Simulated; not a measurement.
The calculation used an electronic-structure code, DFT PBE, scalar-relativistic, plane waves, PAW. Settings: cutoff 420 eV, Γ-centred meshes spaced at most about 0.3 Å⁻¹, and about 0.25 Å⁻¹ or finer for metals (2π included), Gaussian smearing. Spin is collinear in cells that carry moments; the others ran without spin or lost their moments.

Each guess is relaxed in cell and atoms at zero pressure, on a coarse mesh first where it starts far from rest and then on a converged one. The steps can't lower the symmetry of the start, but it can rise. Energies are static (0 K, no zero-point motion).

Two unrelaxed guesses for Y₂ScAs₃:

A.

```xyz
6
Lattice="-2.8621 2.8621 4.1475 2.8621 -2.8621 4.1475 2.8621 2.8621 -4.1475" Properties=species:S:1:pos:R:3 pbc="T T T"
Y     0.0000    0.0000    2.1549
Y     0.0000    0.0000    6.1401
Sc    0.0000    0.0000    0.0000
As    0.0000    2.8621    2.0737
As    2.8621    0.0000    2.0737
As    0.0000    0.0000    4.1475
```

B.

```xyz
6
Lattice="4.1578 0.0000 0.0000 -2.0789 3.6007 0.0000 0.0000 0.0000 10.0319" Properties=species:S:1:pos:R:3 pbc="T T T"
Y     0.0000    0.0000    2.9336
Y     0.0000    0.0000    7.0983
Sc    0.0000    0.0000    5.0159
As    0.0000    2.4005    5.0159
As    2.0789    1.2002    5.0159
As    0.0000    0.0000    0.0000
```

Question: Which guess leads to the lower structure, and by how much?

Answer: A ends lower, by 0.83 eV/atom. A: I4/mmm at 22.6 Å³/atom → I4/mmm at 32.1 Å³/atom; B: P6/mmm at 25.0 Å³/atom → P6/mmm at 37.2 Å³/atom. Counting As atoms around Sc and Y (those within 1.25 times the shortest such distance or 1.15 times the sum of covalent radii, 1.27 where that leaves under three; the shortest distance is added where it exceeds 1.18 times the sum of covalent radii), the end of A has Y 5, Sc 4 from 3.6 Å and the end of B has Y 1, Sc 6. End of A. Conventional cell: a = 5.022 Å, c = 15.288 Å. Around Y lie 5 As at 2.72–2.77 Å; around Sc lie 4 As at 3.55 Å; around As on a site of symmetry -4m2 lie 4 Y at 2.72 Å; 1 more site not described. End of B. Conventional cell: a = 4.776 Å, c = 11.304 Å. Around Y lie 1 As at 2.56 Å and 1 Sc at 3.09 Å; Sc has 6 As at 2.76 Å and 2 Y at 3.09 Å; around As on a site of symmetry -6m2 lie 3 As at 2.76 Å and 3 Sc at 2.76 Å; 1 more site not described.

Ends held by symmetry can be saddle points. Neither end is the lowest form computed: that has space group P-6m2 (No. 187) and lies 223 meV/atom below the better end. The magnetic state reached may not be the lowest. Some types were kept out of the candidates beforehand, so the set may lack a known form.
